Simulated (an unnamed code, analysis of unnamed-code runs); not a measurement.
# U centre (hydride ion on a halide site) in NaI: local vibrational mode against experiment

How near does this set-up come to the measured local vibrational mode? Subject: U centre (hydride ion on a halide site) in NaI. Set-up: r2SCAN, 64-site cell, r2SCAN lattice, 500 eV, k: the single point 1/4 1/4 1/4. The model is a cell of 64 host atoms with 1 I taken out and 1 H put in. The frequencies come from force constants among the defect atom and its neighbours, with the masses of the isotopes named. A meta-GGA costs about twice a GGA and mends lattice constants and part of the gap.

Measured beforehand: Threefold local mode of H-: 426.8 cm⁻¹, by infrared absorption (4.2-77 K) (quoted in “Electronic Absorption and Internal and External Vibrational Data of Atomic and Molecular Ions Doped in Alkali Halide Crystals (NSRDS-NBS 52)”, 1974, S. C. Jain, A. V. R. Warrier, S. K. Agarwal, quoting earlier work (1969)). Threefold local mode of D-: 318.5 cm⁻¹, by infrared absorption (4.2-77 K) (quoted in “Electronic Absorption and Internal and External Vibrational Data of Atomic and Molecular Ions Doped in Alkali Halide Crystals (NSRDS-NBS 52)”, 1974, S. C. Jain, A. V. R. Warrier, S. K. Agarwal, quoting earlier work (1969)).

Method: plane-wave PAW DFT, r2SCAN; relaxation of all atoms of a defect supercell, in the unnamed code.

### 1. The starting structure

The cell holds 64 atoms: 32 Na, 31 I and 1 H. Cell: a = 12.933 Å, b = 12.933 Å, c = 12.933 Å, α = 90.0°, β = 90.0°, γ = 90.0°. It derives from NaI (space group Fm-3m). Nearest the centre at fractional (0.250, 0.500, 0.500): H31 at 0.00 Å, Na12 at 3.23 Å, Na19 at 3.23 Å, Na25 at 3.23 Å, Na28 at 3.23 Å, Na27 at 3.23 Å, Na57 at 3.23 Å, I14 at 4.57 Å.

The host's primitive cell comes from a first run (plane-wave PAW DFT, r2SCAN; relaxation of the host's cell and atoms): vectors of 4.573, 4.573 and 4.573 Å. That is 33.80 Å³ an atom, 0.3 % under the diffraction cell's volume. The supercell is built on it.

### 2. Relaxation, charge 0

Every later number rests on the structure around the defect, so the atoms are relaxed at the host's lattice first.

Contents of relax/input.yaml:

```yaml
relax:
  f_tol: 0.01
  max_steps: 80
  escape_saddle: false
crystal:
  lattice:
    - [12.93333342, 0.0, 0.0]
    - [0.0, 12.93333342, 0.0]
    - [0.0, 0.0, 12.93333342]
  atoms:
    - { symbol: Na, position: [0.0, 0.0, 0.0] }
    - { symbol: Na, position: [0.0, 0.25, 0.25] }
    - { symbol: Na, position: [0.25, 0.0, 0.25] }
    - { symbol: Na, position: [0.25, 0.25, 0.0] }
    - { symbol: I, position: [0.0, 0.0, 0.25] }
    - { symbol: I, position: [0.0, 0.25, 0.0] }
    - { symbol: I, position: [0.25, 0.0, 0.0] }
    - { symbol: I, position: [0.25, 0.25, 0.25] }
    - { symbol: Na, position: [0.0, 0.0, 0.5] }
    - { symbol: Na, position: [0.0, 0.25, 0.75] }
    - { symbol: Na, position: [0.25, 0.0, 0.75] }
    - { symbol: Na, position: [0.25, 0.25, 0.5] }
    - { symbol: I, position: [0.0, 0.0, 0.75] }
    - { symbol: I, position: [0.0, 0.25, 0.5] }
    - { symbol: I, position: [0.25, 0.0, 0.5] }
    - { symbol: I, position: [0.25, 0.25, 0.75] }
    - { symbol: Na, position: [0.0, 0.5, 0.0] }
    - { symbol: Na, position: [0.0, 0.75, 0.25] }
    - { symbol: Na, position: [0.25, 0.5, 0.25] }
    - { symbol: Na, position: [0.25, 0.75, 0.0] }
    - { symbol: I, position: [0.0, 0.5, 0.25] }
    - { symbol: I, position: [0.0, 0.75, 0.0] }
    - { symbol: I, position: [0.25, 0.5, 0.0] }
    - { symbol: I, position: [0.25, 0.75, 0.25] }
    - { symbol: Na, position: [0.0, 0.5, 0.5] }
    - { symbol: Na, position: [0.0, 0.75, 0.75] }
    - { symbol: Na, position: [0.25, 0.5, 0.75] }
    - { symbol: Na, position: [0.25, 0.75, 0.5] }
    - { symbol: I, position: [0.0, 0.5, 0.75] }
    - { symbol: I, position: [0.0, 0.75, 0.5] }
    - { symbol: H, position: [0.25, 0.5, 0.5] }
    - { symbol: I, position: [0.25, 0.75, 0.75] }
    - { symbol: Na, position: [0.5, 0.0, 0.0] }
    - { symbol: Na, position: [0.5, 0.25, 0.25] }
    - { symbol: Na, position: [0.75, 0.0, 0.25] }
    - { symbol: Na, position: [0.75, 0.25, 0.0] }
    - { symbol: I, position: [0.5, 0.0, 0.25] }
    - { symbol: I, position: [0.5, 0.25, 0.0] }
    - { symbol: I, position: [0.75, 0.0, 0.0] }
    - { symbol: I, position: [0.75, 0.25, 0.25] }
    - { symbol: Na, position: [0.5, 0.0, 0.5] }
    - { symbol: Na, position: [0.5, 0.25, 0.75] }
    - { symbol: Na, position: [0.75, 0.0, 0.75] }
    - { symbol: Na, position: [0.75, 0.25, 0.5] }
    - { symbol: I, position: [0.5, 0.0, 0.75] }
    - { symbol: I, position: [0.5, 0.25, 0.5] }
    - { symbol: I, position: [0.75, 0.0, 0.5] }
    - { symbol: I, position: [0.75, 0.25, 0.75] }
    - { symbol: Na, position: [0.5, 0.5, 0.0] }
    - { symbol: Na, position: [0.5, 0.75, 0.25] }
    - { symbol: Na, position: [0.75, 0.5, 0.25] }
    - { symbol: Na, position: [0.75, 0.75, 0.0] }
    - { symbol: I, position: [0.5, 0.5, 0.25] }
    - { symbol: I, position: [0.5, 0.75, 0.0] }
    - { symbol: I, position: [0.75, 0.5, 0.0] }
    - { symbol: I, position: [0.75, 0.75, 0.25] }
    - { symbol: Na, position: [0.5, 0.5, 0.5] }
    - { symbol: Na, position: [0.5, 0.75, 0.75] }
    - { symbol: Na, position: [0.75, 0.5, 0.75] }
    - { symbol: Na, position: [0.75, 0.75, 0.5] }
    - { symbol: I, position: [0.5, 0.5, 0.75] }
    - { symbol: I, position: [0.5, 0.75, 0.5] }
    - { symbol: I, position: [0.75, 0.5, 0.5] }
    - { symbol: I, position: [0.75, 0.75, 0.75] }
basis:
  ecutwfc: 500
  xc_grid: 2
hamiltonian:
  xc: r2scan
kpoints:
  mp_grid: { grid: [1, 1, 1], shift: [0.25, 0.25, 0.25] }
scf:
  occupations: { method: fermi_dirac, width: 0.01 }
  max_iter: 120
output:
  forces: true
checkpoint:
  write: "../relax.run"
  compress: false
  write_wavefunctions: true
  write_every: 100000
```

Command:

```bash
dft run input.yaml --threads 4 --pin off --max-ram 14131MiB --backend cpu --events-out ev --progress --plain --runs-dir out
```

Numbers of over 12 decimals in the logs are rounded to 6 here.

Log:

```text
[... repeated set-up lines and file paths are left out, and long positions are rounded to six places ...]
Engine: dft, aarch64-unknown-linux-gnu
Pseudopotentials: kind: paw
Pseudopotential: Na, paw, valence charge 9, recommended cutoff 500 eV (meta_gga), Na.paw
Pseudopotential: I, paw, valence charge 17, recommended cutoff 500 eV (meta_gga), I.paw
Pseudopotential: H, paw, valence charge 1, recommended cutoff 500 eV (meta_gga), H.paw
Functional definition: r2SCAN
  parameter k0 = 0.174
  parameter k1 = 0.065
  parameter a1 = 4.9479
  exchange = r2scan_x(k0 = k0, k1 = k1, a1 = a1)
  correlation = r2scan_c
Crystal: 64 atoms, lattice volume = 2163.373 Å³
Basis set: ecut = 500 eV, 54963 PW (Γ), exchange–correlation on 192×192×192 points (8 copies of the dense FFT grid, shifted against one another)
Bands: 490, of which v1, the nominal top of the filled ones, is band 408 counted from 1 (407 counted from 0)
Symmetry: 12 space group operations
k-points: 1
Non-local potential: Na, projectors of the file, l = 0: 3, l = 1: 2, l = 2: 1
Non-local potential: I, projectors of the file, l = 0: 2, l = 1: 2, l = 2: 2, l = 3: 2
Non-local potential: H, projectors of the file, l = 0: 2, l = 1: 1
PAW form: soft (Blöchl's): semilocal exchange-correlation on the pseudo side does not see the compensation charge
PAW frozen core: Na, regenerated for the run's functional (the file was generated under x = pbe(κ = 0.804, μ = 0.219515), c = pbe(β = 0.066725))
PAW frozen core: I, regenerated for the run's functional (the file was generated under x = pbe(κ = 0.804, μ = 0.219515), c = pbe(β = 0.066725))
PAW one-centre angular grid: Na, 302 points (default); XC on 339 of its mesh's 2595 points in the sphere
PAW one-centre angular grid: I, 590 points (default); XC on 160 Gauss nodes
PAW one-centre angular grid: H, 302 points (default); XC on 160 Gauss nodes
Initial density: superposition of atomic densities (neutral atoms: chi_scale 0, normalization atom), corrected by the library's trained network
Initial wavefunctions: pseudopotential atomic-orbital guess
Functional: x = r2scan, c = r2scan; τ floored in thin density (d = 2e-4 eV/Å³)
SCF iter   1: F=—  HF=-281111.794758 eV  |F-HF|=—  |Δ(HF+E_count)|=         —  Δρ=5.16e-3  dr2=3.63e-1  dr2_τ=1.68e-2  ethr=1.77e-3  ⟨swp⟩=6.0  Hψ=1829  notcnv=0  defer=44
preconditioner: auto → Resta (q_TF=auto, 2.319 Å⁻¹)  ε∞=2.4  [insulator: Δε(μ)=3.879 eV  Ē_g=10.536 eV  σ=0.010 eV  W_gap=1.00  n_scr=460 (ndim 8)  ℏωp=12.6 eV  f_vac=0.079  D(μ)=0.00/eV (n_scr^D=0)  ε∞_Penn≈2.4]
SCF iter   2: F=—  HF=-281111.858678 eV  |F-HF|=—  |Δ(HF+E_count)|=   6.39e-2  Δρ=1.60e-3  dr2=4.82e-2  dr2_τ=7.17e-3  ethr=4.45e-5  ⟨swp⟩=3.0  Hψ=988  notcnv=0  defer=74
SCF iter   3: F=—  HF=-281111.862584 eV  |F-HF|=—  |Δ(HF+E_count)|=   3.91e-3  Δρ=5.12e-4  dr2=6.50e-3  dr2_τ=3.47e-4  ethr=5.91e-6  ⟨swp⟩=3.0  Hψ=838  notcnv=0  defer=74
SCF iter   4: F=—  HF=-281111.865580 eV  |F-HF|=—  |Δ(HF+E_count)|=   3.00e-3  Δρ=9.00e-5  dr2=1.62e-4  dr2_τ=7.09e-6  ethr=7.97e-7  ⟨swp⟩=4.0  Hψ=715  notcnv=0  defer=73
SCF iter   5: F=—  HF=-281111.866449 eV  |F-HF|=—  |Δ(HF+E_count)|=   8.68e-4  Δρ=2.81e-5  dr2=1.90e-5  dr2_τ=6.54e-7  ethr=1.98e-8  ⟨swp⟩=2.0  Hψ=825  notcnv=0  defer=73
SCF iter   6: F=-281111.866469 eV  HF=-281111.866468 eV  |F-HF|=1.30e-6  |Δ(HF+E_count)|=   1.90e-5  Δρ=6.12e-6  dr2=1.17e-6  dr2_τ=3.88e-8  ethr=3.06e-10  ⟨swp⟩=5.0  Hψ=1454  notcnv=0
SCF 1 converged in 6 iterations: F = -281111.866469 eV  dr2 = 1.17e-6
  greatest PAW one-centre occupation: 1.000 electrons in one spin orbital (limit 2), on the Na atom at site 48 (counted from 0), in its partial waves of l = 0
relax step   1: F+E_penalty+E_count = -281111.86646880 eV  Δ(F+E_penalty+E_count) = +0.000e0 eV  max|allowed force component| = 2.400e-1 eV/Å  Δτ_max = 0.0000 Å  (6 SCF iters, dr2 threshold 2.50e-6 eV, accepted)
[... the SCF cycles and remarks between the steps are left out from here to the last step ...]
relax step   2: F+E_penalty+E_count = -281111.99031182 eV  Δ(F+E_penalty+E_count) = -1.238e-1 eV  max|allowed force component| = 1.332e-1 eV/Å  Δτ_max = 0.1087 Å  (6 SCF iters, dr2 threshold 3.60e-6 eV, accepted)
relax step   3: F+E_penalty+E_count = -281112.06425204 eV  Δ(F+E_penalty+E_count) = -7.394e-2 eV  max|allowed force component| = 3.893e-2 eV/Å  Δτ_max = 0.1722 Å  (7 SCF iters, dr2 threshold 1.11e-6 eV, accepted)
relax step   4: F+E_penalty+E_count = -281112.06936654 eV  Δ(F+E_penalty+E_count) = -5.114e-3 eV  max|allowed force component| = 2.507e-2 eV/Å  Δτ_max = 0.0245 Å  (7 SCF iters, dr2 threshold 1.30e-7 eV, accepted)
SCF iter   1: F=—  HF=-281112.027586 eV  |F-HF|=—  |Δ(HF+E_count)|=         —  Δρ=6.34e-4  dr2=5.06e-3  dr2_τ=2.71e-2  ethr=5.71e-6  ⟨swp⟩=6.0  Hψ=1375  notcnv=0  defer=75
SCF iter   2: F=—  HF=-281112.070422 eV  |F-HF|=—  |Δ(HF+E_count)|=   4.28e-2  Δρ=3.72e-4  dr2=1.65e-3  dr2_τ=1.74e-4  ethr=6.21e-7  ⟨swp⟩=3.0  Hψ=985  notcnv=0  defer=75
SCF iter   3: F=—  HF=-281112.069770 eV  |F-HF|=—  |Δ(HF+E_count)|=   6.52e-4  Δρ=6.15e-5  dr2=8.15e-5  dr2_τ=9.57e-6  ethr=2.02e-7  ⟨swp⟩=2.0  Hψ=830  notcnv=0  defer=75
SCF iter   4: F=—  HF=-281112.071281 eV  |F-HF|=—  |Δ(HF+E_count)|=   1.51e-3  Δρ=3.07e-5  dr2=9.83e-6  dr2_τ=1.93e-6  ethr=9.99e-9  ⟨swp⟩=2.0  Hψ=823  notcnv=0  defer=75
SCF iter   5: F=—  HF=-281112.071289 eV  |F-HF|=—  |Δ(HF+E_count)|=   7.69e-6  Δρ=4.96e-6  dr2=6.26e-7  dr2_τ=3.68e-8  ethr=1.20e-9  ⟨swp⟩=2.0  Hψ=823  notcnv=0  defer=75
SCF iter   6: F=-281112.071289 eV  HF=-281112.071289 eV  |F-HF|=7.22e-9  |Δ(HF+E_count)|=   3.26e-8  Δρ=1.28e-6  dr2=2.91e-8  dr2_τ=1.37e-9  ethr=1.23e-11  ⟨swp⟩=4.0  Hψ=1531  notcnv=0
SCF 5 converged in 6 iterations: F = -281112.071289 eV  dr2 = 2.91e-8
relax step   5: F+E_penalty+E_count = -281112.07128889 eV  Δ(F+E_penalty+E_count) = -1.922e-3 eV  max|allowed force component| = 2.177e-3 eV/Å  Δτ_max = 0.0112 Å  (6 SCF iters, accepted)
NSCF: frozen V_eff on 1 k-points
the band table was solved once a step of the walk had ended and its energy, with any forces and stress, was formed, with the checks that follow a solve (1968 applications of the Hamiltonian). They found nothing against the state; [...]
iter 1 solved again at ethr=3.58e-12 eV; its pass at ethr=3.10e-3 eV (dr2=2.92e-8 eV) is discarded
SCF iter   1: F=—  HF=-281112.071289 eV  |F-HF|=—  |Δ(HF+E_count)|=         —  Δρ=1.28e-6  dr2=2.91e-8  dr2_τ=1.37e-9  ethr=3.58e-12  ⟨swp⟩=1.0  Hψ=1361  notcnv=0
SCF iter   2: F=-281112.071289 eV  HF=-281112.071289 eV  |F-HF|=4.42e-9  |Δ(HF+E_count)|=   1.17e-8  Δρ=6.52e-7  dr2=7.18e-9  dr2_τ=5.74e-10  ethr=3.57e-12  ⟨swp⟩=4.0  Hψ=1153  notcnv=0
SCF 6 converged in 2 iterations: F = -281112.071289 eV  dr2 = 7.18e-9
NSCF: frozen V_eff on 1 k-points
the band table was solved once a step of the walk had ended and its energy, with any forces and stress, was formed, with the checks that follow a solve (1428 applications of the Hamiltonian). They found nothing against the state; [...]
SCF converged after 2 iterations
Free energy (F): -281112.071289 eV
Harris-Foulkes:  -281112.071289 eV  (|F-HF|=4.42e-9)
Internal energy: -281112.071289 eV  (E = F + TS)
E sigma→0 (E₀):  -281112.071289 eV
Fermi energy:    5.217197 eV
--- Per-component energies (eV) ---
  E_band       = -20216.690205
  E_kinetic    = 9730.453295
  E_local      = -106418.753000  (includes V_loc(G=0)·N_el)
  E_nonlocal   = 919.759236
  E_hartree    = 48128.100050
  E_xc         = -4937.846638
  E_vxc        = -6118.393500  (∫ρ·V_xc dr)
  E_paw        = -158598.259313  (= ΣΔE_a)
  E_vpaw       = -15002.020548  (= ΣTr[D̂ρ^β])
  E_aug_tail   = -0.001318  (compensation charges beyond the density's cutoff)
  E_vtau       = 416.064980  (kinetic-family band-sum trace: ∫τ·v_τ [+ j·A + Jᵃ·Aᵃ] dr)
  E_ewald      = -69936.947692
  E_core_change = 1.424090  (= ΣΔE_core)
  E_smearing   = -0.000000  (= −TS)
  E_closure    = -0.000000  (closes the sum)
  Σ components = -281112.071289   (vs F -281112.071289, Δ=0.00e0)
--- Forces (eV/Å), atoms counted from 1 ---
  atom   1  Na    -0.00210080    -0.00000822    -0.00000822
  atom   2  Na     0.00099410     0.00099410     0.00099410
  [... 9 atoms left out ...]
  atom  12  Na     0.00000813    -0.00159529     0.00000813
  [... 1 atom left out ...]
  atom  14  I      0.00010899     0.00010899     0.00001477
  [... 4 atoms left out ...]
  atom  19  Na     0.00000813     0.00000813    -0.00159529
  [... 4 atoms left out ...]
  atom  24  I      0.00000000    -0.00012949     0.00012949
  atom  25  Na    -0.00159529     0.00000813     0.00000813
  [... 1 atom left out ...]
  atom  27  Na    -0.00000813    -0.00000813     0.00159529
  atom  28  Na    -0.00000813     0.00159529    -0.00000813
  [... 1 atom left out ...]
  atom  30  I      0.00012949    -0.00012949     0.00000000
  atom  31  H     -0.00000000     0.00000000    -0.00000000
  [... 25 atoms left out ...]
  atom  57  Na     0.00159529    -0.00000813    -0.00000813
  [... 7 atoms left out ...]
  max |Σ_I F_I| component: 3.25e-19 eV/Å
--- Band table (eV) ---
  k-point 0: bands = ["-50.2770", "-50.2769", "-50.2769", "-50.2769", [... 482 left out ...] "10.9619", "10.9619", "10.9655", "10.9792"]
--- Relaxed structure (5 steps of the walk, 5 accepted, 0 SCFs on fresh bases) ---
  F+E_penalty+E_count = -281112.07128889 eV   max|allowed force component| = 2.177e-3 eV/Å
  atoms:
    - { symbol: Na, position: [0.000400, 3.5897758539278732e-6, 3.5897758539279215e-6] }
    - { symbol: Na, position: [-0.000145, 0.249855, 0.249855] }
    [... 9 atoms left out ...]
    - { symbol: Na, position: [0.250006, 0.272259, 0.500006] }
    [... 1 atom left out ...]
    - { symbol: I, position: [0.002678, 0.252678, 0.499999] }
    [... 4 atoms left out ...]
    - { symbol: Na, position: [0.250006, 0.500006, 0.272259] }
    [... 4 atoms left out ...]
    - { symbol: I, position: [0.25, 0.747333, 0.252667] }
    - { symbol: Na, position: [0.022259, 0.500006, 0.500006] }
    [... 1 atom left out ...]
    - { symbol: Na, position: [0.249994, 0.499994, 0.727741] }
    - { symbol: Na, position: [0.249994, 0.727741, 0.499994] }
    [... 1 atom left out ...]
    - { symbol: I, position: [0.002667, 0.747333, 0.5] }
    - { symbol: H, position: [0.25, 0.5, 0.5] }
    [... 25 atoms left out ...]
    - { symbol: Na, position: [0.477741, 0.499994, 0.499994] }
    [... 7 atoms left out ...]
```

Wall time 3.3 min (4 threads of Arm Neoverse V2, shared host); peak memory 6.8 GiB; 13 min of CPU time.

(Part 1 of 2 ends here.)

[Logs are printed without paths, hosts, clocks, repeated set-up lines and the standing remarks that a program may print on its own settings, such as how far it seeks lower states.]

[Hosts, paths, dates, database ids (printed as entryN), source tags and the programs' standing remarks are cut or masked in the printed files.]

[For some hosts the program warned that the k-mesh of the response run may be too coarse for force constants and the static dielectric constant; such warnings are not shown here.]
